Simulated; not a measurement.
# LiLaO2: the cell at several levels of theory

The task here is to estimate one member of a computed series from the others.

Program: an electronic-structure code. PAW datasets, plane waves, zero pressure. Simulation only: spin-unpolarised, and no claim that this is the phase found in nature.

## The cell

This is the cell as the run starts from it, not yet at rest; its lengths are not the crystal's.

The symmetry is R-3m (No. 166, trigonal); conventional cell a = 3.206 Å, c = 15.709 Å, 11.66 Å³ an atom. Li has 6 O at 2.27 Å; La has 6 O at 2.27 Å; O has 3 Li at 2.27 Å and 3 La at 2.27 Å.

Coordinates:

```cif
data_structure
_symmetry_space_group_name_H-M 'R-3m:H'
_symmetry_Int_Tables_number 166
_cell_length_a 3.2065
_cell_length_b 3.2065
_cell_length_c 15.7085
_cell_angle_alpha 90.000
_cell_angle_beta 90.000
_cell_angle_gamma 120.000
_cell_volume 139.87
loop_
_atom_site_label
_atom_site_type_symbol
_atom_site_symmetry_multiplicity
_atom_site_Wyckoff_symbol
_atom_site_fract_x
_atom_site_fract_y
_atom_site_fract_z
_atom_site_occupancy
Li1 Li 3 a 0.00000 0.00000 0.00000 1
La1 La 3 b 0.66667 0.33333 0.83333 1
O1 O 6 c 0.33333 0.66667 0.91667 1
```

The first run:

Input file input.yaml:

```yaml
crystal:
  lattice:
    - [1.6032444182, 0.9256335964, 5.2361743434]
    - [-1.6032444182, 0.9256335964, 5.2361743434]
    - [0.0, -1.8512671928, 5.2361743434]
  atoms:
    - { symbol: Li, position: [1.0, 0.0, 0.0] }
    - { symbol: La, position: [0.5, 0.5, 0.5] }
    - { symbol: O, position: [0.25, 0.25, 0.25] }
    - { symbol: O, position: [0.75, 0.75, 0.75] }
kpoints:
  mp_grid: { grid: [8, 8, 8] }
hamiltonian:
  xc: pbe
scf:
  occupations: { method: fermi_dirac, width: 0.02 }
relax:
  f_tol: 0.005
  cell: {}
```

Started as:

```bash
dft run input.yaml --threads 2 --pin off --max-ram 2211MiB --backend cpu --events-out ev --progress --plain --runs-dir out
```

Steps of the session up to this table: Relaxing with PBE; Relaxation with r2SCAN; Relaxation with PBEsol; Relaxation with LDA; Relaxing with HSE06.

One table of the session follows, with a row left open; its other results are not shown here.

```
 level  a (Å)   c (Å)  volume (Å³/atom)
   PBE  3.640  15.337            14.661
r2SCAN  3.631  15.116            14.383
PBEsol  3.609  14.949            14.054
   LDA      ?       ?                 ?
 HSE06  3.619  15.187            14.356
```

Estimate the missing values for LDA.

As computed: a (Å): 3.590; c (Å): 14.476; volume (Å³/atom): 13.463. In the column «a (Å)» it is the lowest.

The volume runs from LDA (least) to PBE (most), a spread of 8.9 %, or 2.9 % in length if all axes shared it alike. The meshes differ: PBE 8×8×8, r2SCAN 8×8×8, PBEsol 8×8×8, LDA 8×8×8, HSE06 6×6×6.

Wall times with 4 atoms in the input: PBEsol relaxation, 20 s; r2SCAN relaxation, 21 s; LDA relaxation, 22 s; PBE relaxation, 26 s; HSE06 relaxation, 5.3 min. They ran on 2 threads of Arm Neoverse V1. This isn't a like-for-like benchmark. The hosts were shared with other jobs. The program was a development build.
